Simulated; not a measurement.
# Na, simple cubic: geometry optimisation

Theory: DFT, LDA (PW92), plane waves (420 eV) with PAW, scalar-relativistic. The PAW files were generated under PBE, with cores re-solved for the functional.

k-point mesh 9×9×9, Fermi-Dirac smearing 0.1 eV, no spin polarisation. Cell and atoms relax.

Starting structure:

```yaml
crystal:
  lattice:
    - [3.440524329, 0.0, 0.0]
    - [0.0, 3.440524329, 0.0]
    - [0.0, 0.0, 3.440524329]
  atoms:
    - { symbol: Na, position: [0.0, 0.0, 0.0] }
hamiltonian:
  xc: lda
  pseudopotentials:
    kind: paw
    paw:
      Na: "pseudopotentials/Na.paw"
basis:
  ecutwfc: 420
  fft_grid_basis: typed
kpoints:
  mp_grid: { grid: [9, 9, 9], shift: [0, 0, 0] }
magnetization:
  spin_polarized: false
scf:
  occupations: { method: fermi_dirac, width: 0.1 }
relax:
  max_steps: 60
  f_tol: 0.01
  cell: {}
output:
  write_density: true
  write_potential: true
  elf: true
  volumetric_format: npy
```

**Question.** What cell does the relaxation end in?

**Answer.** Pm-3m with a = 3.299 Å; 35.92 Å³ per atom against 40.73 at the start (-11.8 %).

**Question.** How much energy does the relaxation gain?

**Answer.** 12.4 meV per atom.

Path of the relaxation (the plane waves are chosen anew near the end, which can shift the energy a little):

| step | E − E(final) (meV/atom) | V (Å³/atom) | P (GPa) | max force (eV/Å) |
| --- | --- | --- | --- | --- |
| 0 | 12.39 | 40.726 | -0.73 | 0.000 |
| 1 | 8.75 | 39.873 | -0.64 | 0.000 |
| 2 | 0.34 | 34.988 | 0.17 | 0.000 |
| 3 | -0.07 | 35.921 | -0.03 | 0.000 |
| 4 | 0.00 | 35.921 | -0.02 | 0.000 |

Timing: the run behind this took 2.1 s (wall time) on 2 threads of Intel Xeon Platinum 8259CL (Skylake/Cascade Lake). The command was `dft run input.yaml --threads 2 --pin off --max-ram 5120MiB --backend cpu --events-out ev --progress --plain --runs-dir out`. The host was shared with other jobs. The program was a development build.
